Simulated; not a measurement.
Method: DFT PBE, scalar-relativistic, plane waves, PAW. All cells share a 420 eV cutoff and Γ-centred k meshes spaced at most about 0.3 Å⁻¹ (about 0.25 or finer for metals, 2π included). No spin polarisation.

Each guess is relaxed in cell and atoms at zero pressure, on a coarse mesh first where it starts far from rest and then on a converged one. The steps can't lower the symmetry of the start, but it can rise. Energies are static (0 K, no zero-point motion).

Two unrelaxed guesses for Li₃Ta₂O:

A.

```cif
data_structure
_symmetry_space_group_name_H-M 'P-3m1'
_symmetry_Int_Tables_number 164
_cell_length_a 4.8391
_cell_length_b 4.8391
_cell_length_c 3.9701
_cell_angle_alpha 90.000
_cell_angle_beta 90.000
_cell_angle_gamma 120.000
_cell_volume 80.51
loop_
_atom_site_label
_atom_site_type_symbol
_atom_site_symmetry_multiplicity
_atom_site_Wyckoff_symbol
_atom_site_fract_x
_atom_site_fract_y
_atom_site_fract_z
_atom_site_occupancy
Li1 Li 3 e 0.50000 0.00000 0.00000 1
Ta1 Ta 2 d 0.66667 0.33333 0.29300 1
O1 O 1 b 0.00000 0.00000 0.50000 1
```

B.

```cif
data_structure
_symmetry_space_group_name_H-M 'R-3m:H'
_symmetry_Int_Tables_number 166
_cell_length_a 5.0956
_cell_length_b 5.0956
_cell_length_c 9.9866
_cell_angle_alpha 90.000
_cell_angle_beta 90.000
_cell_angle_gamma 120.000
_cell_volume 224.56
loop_
_atom_site_label
_atom_site_type_symbol
_atom_site_symmetry_multiplicity
_atom_site_Wyckoff_symbol
_atom_site_fract_x
_atom_site_fract_y
_atom_site_fract_z
_atom_site_occupancy
Li1 Li 9 e 0.16667 0.33333 0.33333 1
Ta1 Ta 6 c 0.33333 0.66667 0.84739 1
O1 O 3 b 0.33333 0.66667 0.16667 1
```

Question: Which guess leads to the lower structure, and by how much?

Answer: B ends lower, by 0.56 eV/atom. A: P-3m1 at 13.4 Å³/atom → P6/mmm at 16.2 Å³/atom; B: R-3m at 12.5 Å³/atom → R-3m at 12.8 Å³/atom. Counting Li or Ta atoms around O (for each partner element, those within 1.25 times its shortest distance or 1.15 times the sum of covalent radii, where it is the nearest in units of that sum or under 1.3; the shortest distance is added where it exceeds 1.18 times the sum of covalent radii), the end of A has O 6 and the end of B has O 12 from 2.3 Å. End of A. Conventional cell: a = 4.651 Å, c = 5.201 Å. Around Li lie 4 Li at 2.33 Å and 4 Ta at 2.93 Å; Ta has 3 O at 2.69 Å, 3 Ta at 2.69 Å and 6 Li at 2.93 Å; O is surrounded by 6 Ta at 2.69 Å. End of B. Conventional cell: a = 4.911 Å, c = 11.002 Å. Li has 2 O at 2.32 Å, 4 Li at 2.46 Å and 6 Ta at 2.74–2.79 Å; Ta has 1 Ta at 2.64 Å, 9 Li at 2.74–2.79 Å, 3 O at 2.88 Å and 3 Ta at 3.02 Å; around O lie 6 Li at 2.32 Å and 6 Ta at 2.88 Å.

Ends held by symmetry can be saddle points. Neither end is the lowest form computed: that has space group P-3m1 (No. 164) and lies 0.48 eV/atom below the better end. Even the lowest of the cells shown lies +0.17 eV/atom against the elements. These runs have no spin–orbit coupling, which can matter for Ta. A magnetic state wasn't ruled out in cells without spin, among them R-3m, P6/mmm. Some types were kept out of the candidates beforehand, so the set may lack a known form.
